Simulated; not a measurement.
Is this Zn3Se2S stable against decomposition?

Computed with an electronic-structure code, DFT PBE, scalar-relativistic, plane waves, PAW. Settings: cutoff 420 eV, Γ-centred meshes spaced at most about 0.3 Å⁻¹ (2π included), Gaussian smearing. No spin polarisation.

The zero of energy is the elements' standard structures at the same level; no fitted shifts are applied.

Temperature and zero-point effects are left out. The reference forms of S and Se are held partly by dispersion forces, which this level lacks.

The competitors are the elements and 5 reference phases of this chemical system (from databases or known types: Zn2SeS, ZnS, ZnS2, ZnSe, ZnSe2), relaxed at the same level; other known phases may be missing.

The candidate was reached from: Se and S ordered on wurtzite sites.

```xyz
12
Lattice="5.9713 -3.4450 0.0000 5.9713 3.4450 0.0000 0.0000 0.0000 6.5275" Properties=species:S:1:pos:R:3 pbc="T T T"
Zn    4.0513    1.1915    3.2614
Zn    5.9713   -2.3736    3.3718
Zn    7.8913    1.1915    3.2614
Zn    4.0513   -1.1915    6.5251
Zn    5.9713    2.3736    0.1081
Zn    7.8913   -1.1915    6.5251
Se    4.0021    1.1597    5.7409
Se    7.9404    1.1597    5.7409
Se    4.0021   -1.1597    2.4772
Se    7.9404   -1.1597    2.4772
S     5.9713   -2.3251    5.7451
S     5.9713    2.3251    2.4813
```

Task: Into what would it decompose?

Result: Its formation energy is -0.742 eV/atom. The lowest competing mixture at this composition is this:

```json
{"phase": "ZnS", "space group": "F-43m (No. 216)", "source": "COD", "share of atoms": "0.3333", "ΔE_f (eV/atom)": "-0.822"}
{"phase": "ZnSe", "space group": "F-43m (No. 216)", "source": "Materials Project", "share of atoms": "0.6667", "ΔE_f (eV/atom)": "-0.713"}
```

The mixture lies at -0.749 eV/atom, and the candidate lies 7 meV/atom above it (8 meV/atom from unrounded values). The candidate matches no cell in the subsets of the Crystallography Open Database and the Materials Project at hand. That margin is within the range where metastable phases are often made. Whether it is a true minimum wasn't tested by phonons.
